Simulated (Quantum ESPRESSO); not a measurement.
# AlCl (Fm-3m) in Quantum ESPRESSO: a series of runs

The runs below take AlCl through phonons, with PBE.

Everything below comes from runs of Quantum ESPRESSO 7.5. Logs are shortened: lines on timing, memory, paths and dates and some standing lists are left out, and cuts for length are marked.

## Step 1: The structure

Symmetry: Fm-3m, No. 225, cubic system. Conventional cell: a = 5.697 Å, b = 5.697 Å, c = 5.697 Å, α = 90.00°, β = 90.00°, γ = 90.00°. Around Al (site symmetry m-3m) lie 6 Cl at 2.85 Å. Cl (site symmetry m-3m) is surrounded by 6 Al at 2.85 Å.

The cell was built by a generator and needn't be a form met in nature.

## Step 2: Phonons, PBE

File pw.in:

```
&CONTROL
  calculation = 'scf'
  prefix = 'pwscf'
  outdir = './tmp'
  pseudo_dir = './pseudo'
  tprnfor = .true.
  tstress = .true.
  disk_io = 'low'
/
&SYSTEM
  ibrav = 0
  nat = 2
  ntyp = 2
  ecutwfc = 45
  ecutrho = 360
  nbnd = 10
  occupations = 'smearing'
  smearing = 'fd'
  degauss = 0.00367493
/
&ELECTRONS
  conv_thr = 4d-10
  electron_maxstep = 120
  mixing_beta = 0.5
/
ATOMIC_SPECIES
Al    26.9815 al_pbe_v1.uspp.F.UPF
Cl    35.4500 cl_pbe_v1.4.uspp.F.UPF
CELL_PARAMETERS angstrom
   0.0000000000    2.8486347600    2.8486347600
   2.8486347600    0.0000000000    2.8486347600
   2.8486347600    2.8486347600    0.0000000000
ATOMIC_POSITIONS crystal
Al     0.5000000000    0.5000000000    0.5000000000
Cl     0.0000000000    0.0000000000    0.0000000000
K_POINTS automatic
6 6 6 1 1 1
```

File gamma.in:

```
&CONTROL
  calculation = 'bands'
  prefix = 'pwscf'
  outdir = './tmp'
  pseudo_dir = './pseudo'
  disk_io = 'low'
  verbosity = 'high'
/
&SYSTEM
  ibrav = 0
  nat = 2
  ntyp = 2
  ecutwfc = 45
  ecutrho = 360
  nbnd = 10
  occupations = 'smearing'
  smearing = 'fd'
  degauss = 0.00367493
/
&ELECTRONS
  conv_thr = 1d-08
  electron_maxstep = 120
  mixing_beta = 0.5
  diago_full_acc = .true.
  startingwfc = 'random'
/
ATOMIC_SPECIES
Al    26.9815 al_pbe_v1.uspp.F.UPF
Cl    35.4500 cl_pbe_v1.4.uspp.F.UPF
CELL_PARAMETERS angstrom
   0.0000000000    2.8486347600    2.8486347600
   2.8486347600    0.0000000000    2.8486347600
   2.8486347600    2.8486347600    0.0000000000
ATOMIC_POSITIONS crystal
Al     0.5000000000    0.5000000000    0.5000000000
Cl     0.0000000000    0.0000000000    0.0000000000
K_POINTS crystal
1
0.0 0.0 0.0 1
```

File scf2.in:

```
&CONTROL
  calculation = 'scf'
  prefix = 'pwscf'
  outdir = './tmp'
  pseudo_dir = './pseudo'
  tprnfor = .true.
  tstress = .true.
  disk_io = 'low'
/
&SYSTEM
  ibrav = 0
  nat = 2
  ntyp = 2
  ecutwfc = 45
  ecutrho = 360
  nbnd = 10
  occupations = 'fixed'
/
&ELECTRONS
  conv_thr = 1d-13
  electron_maxstep = 120
  mixing_beta = 0.5
  startingpot = 'file'
/
ATOMIC_SPECIES
Al    26.9815 al_pbe_v1.uspp.F.UPF
Cl    35.4500 cl_pbe_v1.4.uspp.F.UPF
CELL_PARAMETERS angstrom
   0.0000000000    2.8486347600    2.8486347600
   2.8486347600    0.0000000000    2.8486347600
   2.8486347600    2.8486347600    0.0000000000
ATOMIC_POSITIONS crystal
Al     0.5000000000    0.5000000000    0.5000000000
Cl     0.0000000000    0.0000000000    0.0000000000
K_POINTS automatic
6 6 6 1 1 1
```

File ph.in:

```
phonons of AlCl
&INPUTPH
  prefix = 'pwscf'
  outdir = './tmp'
  tr2_ph = 1d-18
  fildyn = 'dyn'
  niter_ph = 90
  alpha_mix(1) = 0.7
  epsil = .true.
/
0.0000000000 0.0000000000 0.0000000000
```

File dynmat.in:

```
&INPUT
  fildyn = 'dyn'
  asr = 'crystal'
  lperm = .true.
  filout = 'dynmat.disp'
  fileig = 'dynmat.eig'
/
```

File dynmat_lo.in:

```
&INPUT
  fildyn = 'dyn'
  asr = 'crystal'
  filout = 'dynmat_lo.disp'
  fileig = 'dynmat_lo.eig'
  q(1) = 0
  q(2) = 0
  q(3) = 1
/
```

Potentials or basis: GBRV 1.5 PBE.

Launch:

```console
> OMP_NUM_THREADS=1 pw.x -in pw.in > pw.out
> OMP_NUM_THREADS=1 pw.x -in gamma.in > gamma.out
> OMP_NUM_THREADS=1 pw.x -in scf2.in > scf2.out
> OMP_NUM_THREADS=1 ph.x -in ph.in > ph.out
> OMP_NUM_THREADS=1 dynmat.x -in dynmat.in > dynmat.out
> OMP_NUM_THREADS=1 dynmat.x -in dynmat_lo.in > dynmat_lo.out
```

pw.out:

```text
This program is part of the open-source Quantum ESPRESSO suite
     for quantum simulation of materials; please cite
[... 9 lines left out ...]
     --------------------
     sticks:   dense  smooth     PW     G-vecs:    dense   smooth      PW
     Sum        1417     721    223                35845    12675    2229

     Using Slab Decomposition

     bravais-lattice index     =            0
     lattice parameter (alat)  =       7.6129  a.u.
     unit-cell volume          =     311.9873 (a.u.)^3
     number of atoms/cell      =            2
     number of atomic types    =            2
     number of electrons       =        10.00
     number of Kohn-Sham states=           10
     kinetic-energy cutoff     =      45.0000  Ry
     charge density cutoff     =     360.0000  Ry
     scf convergence threshold =      4.0E-10
     mixing beta               =       0.5000
     number of iterations used =            8  plain     mixing
     Exchange-correlation=  SLA  PW   PBX  PBC
                           (   1   4   3   4   0   0   0)

     celldm(1)=   7.612909  celldm(2)=   0.000000  celldm(3)=   0.000000
     celldm(4)=   0.000000  celldm(5)=   0.000000  celldm(6)=   0.000000

[... 8 lines left out ...]
               b(3) = (  0.707107  0.707107 -0.707107 )

     PseudoPot. # 1 for Al read from file:
     al_pbe_v1.uspp.F.UPF
     Pseudo is Ultrasoft + core correction, Zval =  3.0
     Generated by new atomic code, or converted to UPF format
     Using radial grid of  893 points,  3 beta functions with:
                l(1) =   0
                l(2) =   1
                l(3) =   2
     Q(r) pseudized with  8 coefficients,  rinner =    0.900   0.900   0.900
                                                       0.900   0.900

     PseudoPot. # 2 for Cl read from file:
     cl_pbe_v1.4.uspp.F.UPF
     Pseudo is Ultrasoft + core correction, Zval =  7.0
     Generated by new atomic code, or converted to UPF format
     Using radial grid of  909 points,  6 beta functions with:
                l(1) =   0
                l(2) =   0
                l(3) =   1
                l(4) =   1
                l(5) =   2
                l(6) =   2
     Q(r) pseudized with  8 coefficients,  rinner =    1.300   1.300   1.300
                                                       1.300   1.300

     atomic species   valence    mass     pseudopotential
     Al                3.00    26.98150     Al( 1.00)
     Cl                7.00    35.45000     Cl( 1.00)

     48 Sym. Ops., with inversion, found

   Cartesian axes

     site n.     atom                  positions (alat units)
         1        Al     tau(   1) = (   0.7071068   0.7071068   0.7071068  )
         2        Cl     tau(   2) = (   0.0000000   0.0000000   0.0000000  )

     number of k points=    28  Fermi-Dirac smearing, width (Ry)=  0.0037
                       cart. coord. in units 2pi/alat
        k(    1) = (   0.0589256   0.0589256   0.0589256), wk =   0.0185185
        k(    2) = (   0.1767767   0.1767767  -0.0589256), wk =   0.0555556
        k(    3) = (   0.2946278   0.2946278  -0.1767767), wk =   0.0555556
        k(    4) = (  -0.2946278  -0.2946278   0.4124790), wk =   0.0555556
        k(    5) = (  -0.1767767  -0.1767767   0.2946278), wk =   0.0555556
        k(    6) = (  -0.0589256  -0.0589256   0.1767767), wk =   0.0555556
[... 20 lines left out ...]
        k(   27) = (   0.2946278   0.2946278   0.2946278), wk =   0.0185185
        k(   28) = (  -0.2946278  -0.2946278   0.8838835), wk =   0.0555556

     Dense  grid:    35845 G-vectors     FFT dimensions: (  45,  45,  45)

     Smooth grid:    12675 G-vectors     FFT dimensions: (  36,  36,  36)

     Initial potential from superposition of free atoms

     starting charge       9.9975, renormalised to      10.0000

     negative rho (up, down):  1.479E-02 0.000E+00
     Starting wfcs are    8 randomized atomic wfcs +    2 random wfcs

     Self-consistent Calculation

     iteration #  1     ecut=    45.00 Ry     beta= 0.50
     Davidson diagonalization with overlap
     ethr =  1.00E-02,  avg # of iterations =  6.6

     Threshold (ethr) on eigenvalues was too large:
     Diagonalizing with lowered threshold

     Davidson diagonalization with overlap
     ethr =  2.20E-04,  avg # of iterations =  3.6

     negative rho (up, down):  1.509E-02 0.000E+00

     total energy              =     -40.01931446 Ry
     estimated scf accuracy    <       0.02215199 Ry

     iteration #  2     ecut=    45.00 Ry     beta= 0.50
     Davidson diagonalization with overlap
     ethr =  2.22E-04,  avg # of iterations =  2.1
[... 10 lines left out ...]
     negative rho (up, down):  1.477E-02 0.000E+00

     total energy              =     -40.02528389 Ry
     estimated scf accuracy    <       0.00031285 Ry

     iteration #  4     ecut=    45.00 Ry     beta= 0.50
     Davidson diagonalization with overlap
     c_bands:  1 eigenvalues not converged
     ethr =  3.13E-06,  avg # of iterations =  3.8

     negative rho (up, down):  1.481E-02 0.000E+00

     total energy              =     -40.02531180 Ry
     estimated scf accuracy    <       0.00000842 Ry

     iteration #  5     ecut=    45.00 Ry     beta= 0.50
     Davidson diagonalization with overlap
     ethr =  8.42E-08,  avg # of iterations =  3.9
[... 24 lines left out ...]
     iteration #  8     ecut=    45.00 Ry     beta= 0.50
     Davidson diagonalization with overlap
     ethr =  3.13E-11,  avg # of iterations =  2.0

     negative rho (up, down):  1.479E-02 0.000E+00

     End of self-consistent calculation

          k = 0.0589 0.0589 0.0589 (  1570 PWs)   bands (ev):

   -11.6026   0.3701   0.9373   0.9373   2.2389  10.1626  10.4405  10.4405
    11.2983  11.2984

          k = 0.1768 0.1768-0.0589 (  1580 PWs)   bands (ev):

   -11.4870  -0.6915   0.7067   0.9461   3.5248   8.6013   9.1308   9.4403
    11.6555  12.0921
[... 63 lines left out ...]
   -11.2321  -1.7878   0.3576   0.6888   5.1428   6.5229   8.3774   8.7246
    12.5009  14.3475

          k =-0.6482 0.0589 0.0589 (  1601 PWs)   bands (ev):

   -11.1354  -1.1743  -0.0463   0.1604   2.6105   8.3021   9.5322  10.5031
    10.6786  14.8400

          k =-0.5303 0.1768-0.0589 (  1595 PWs)   bands (ev):

   -11.1867  -1.2826  -0.0380   0.2417   3.6575   8.1189   8.7731   9.5254
    11.1450  15.2012

          k =-0.4125 0.0589 0.0589 (  1592 PWs)   bands (ev):

   -11.3094  -1.0927   0.3867   0.4247   3.7036   7.7792   8.8899  10.1030
    10.4565  13.9826

          k = 0.1768 0.1768 0.1768 (  1582 PWs)   bands (ev):
[... 41 lines left out ...]
   -11.2629  -1.9541   0.7966   0.7966   5.2431   6.6658   8.1213   8.1213
    12.6959  14.6276

          k =-0.2946-0.2946 0.8839 (  1584 PWs)   bands (ev):

   -11.2013  -1.8150   0.1831   0.6749   5.1994   6.4534   8.3488   8.7971
    13.0976  14.2110

     the Fermi energy is     5.8690 ev

!    total energy              =     -40.02531877 Ry
     estimated scf accuracy    <          2.7E-10 Ry
     smearing contrib. (-TS)   =      -0.00001777 Ry
     internal energy E=F+TS    =     -40.02530100 Ry

     The total energy is F=E-TS. E is the sum of the following terms:
     one-electron contribution =      -3.71289146 Ry
     hartree contribution      =       6.22832845 Ry
     xc contribution           =     -13.59008753 Ry
     ewald contribution        =     -28.95065045 Ry

     convergence has been achieved in   8 iterations

     negative rho (up, down):  1.479E-02 0.000E+00

     Forces acting on atoms (cartesian axes, Ry/au):

     atom    1 type  1   force =     0.00000000    0.00000000    0.00000000
     atom    2 type  2   force =     0.00000000   -0.00000000    0.00000000

     Total force =     0.000000     Total SCF correction =     0.000000

     Computing stress (Cartesian axis) and pressure

     negative rho (up, down):  1.479E-02 0.000E+00
          total   stress  (Ry/bohr**3)                   (kbar)     P=       56.44
   0.00038369  -0.00000000   0.00000000           56.44       -0.00        0.00
   0.00000000   0.00038369  -0.00000000            0.00       56.44       -0.00
  -0.00000000  -0.00000000   0.00038369           -0.00       -0.00       56.44

=------------------------------------------------------------------------------=
   JOB DONE.
=------------------------------------------------------------------------------=
```

gamma.out:

```text
This program is part of the open-source Quantum ESPRESSO suite
     for quantum simulation of materials; please cite
         "P. Giannozzi et al., J. Phys.:Condens. Matter 21 395502 (2009);
         "P. Giannozzi et al., J. Phys.:Condens. Matter 29 465901 (2017);
         "P. Giannozzi et al., J. Chem. Phys. 152 154105 (2020);
     in publications or presentations arising from this work. More details at

     Atomic positions and unit cell read from directory:
[... 585 lines left out ...]

          k = 0.0000 0.0000 0.0000 (  1639 PWs)   bands (ev):

   -11.6268   0.9494   0.9494   0.9494   1.6369  10.9977  10.9977  10.9977
    11.1012  11.1012

=------------------------------------------------------------------------------=
   JOB DONE.
=------------------------------------------------------------------------------=
```

Wall time 2.2 min (1 thread of Intel Xeon 6975P-C (Granite Rapids), shared host); peak memory 0.18 GiB.

Results:

- Free energy: -544.5722 eV
- Pressure after relaxing: 5.6 GPa
- Electronic dielectric tensor (diagonal): 26.28
- Born charges (mean of the diagonal): Al +2.71; Cl -2.62 e
- Highest phonon frequency at Γ, LO-TO splitting left out: 109 cm⁻¹
- Static dielectric tensor (diagonal): 67.64

Levels at points of the mesh, in eV from the valence-band top:
| k point | band 2 | band 3 | band 4 | band 5 | band 6 | band 7 | band 8 | band 9 |
| --- | --- | --- | --- | --- | --- | --- | --- | --- |
| (0.08, 0.08, 0.08) | -5.25 | -4.69 | -4.69 | -3.38 | 4.54 | 4.82 | 4.82 | 5.67 |

Phonon frequencies in cm⁻¹ (negative: imaginary):
| q point | frequencies |
| --- | --- |
| (0.000, 0.000, 0.000) | -3 -3 -3 109 109 109 |

Electronic dielectric tensor:
```
26.28  0.00  0.00
 0.00 26.28  0.00
 0.00  0.00 26.28
```

Born effective charge tensors (e):
atom 1, Al
```
2.71 0.00 0.00
0.00 2.71 0.00
0.00 0.00 2.71
```
atom 2, Cl
```
-2.62  0.00  0.00
 0.00 -2.62  0.00
 0.00  0.00 -2.62
```

Optical modes at Γ, degenerate ones joined, polar ones without the macroscopic field:
```csv
cm⁻¹,components,symmetry,active in,"IR intensity, summed ((D/Å)²/amu)"
109,3,T1u,IR,32.10
```

Zone-centre frequencies without and with the macroscopic field along z (cm⁻¹):
```tsv
	optical modes in rising order
without	109 109 109
with the field	109 109 175
```

Static dielectric tensor, electrons and zone-centre modes:
```
67.64  0.00  0.00
 0.00 67.64  0.00
 0.00  0.00 67.64
```

Caveat: the mesh is thin for the dielectric tensor, Born charges and intensities, which usually come out too large; the cell is more than 3 GPa from zero pressure, which shifts response properties; the gap on the mesh is small and may close between mesh points, in which case fixed occupations spoil the response; the Born charges break their sum rule by 0.09 e, a sign of too thin a mesh.

(Part 1 of 3 ends here.)
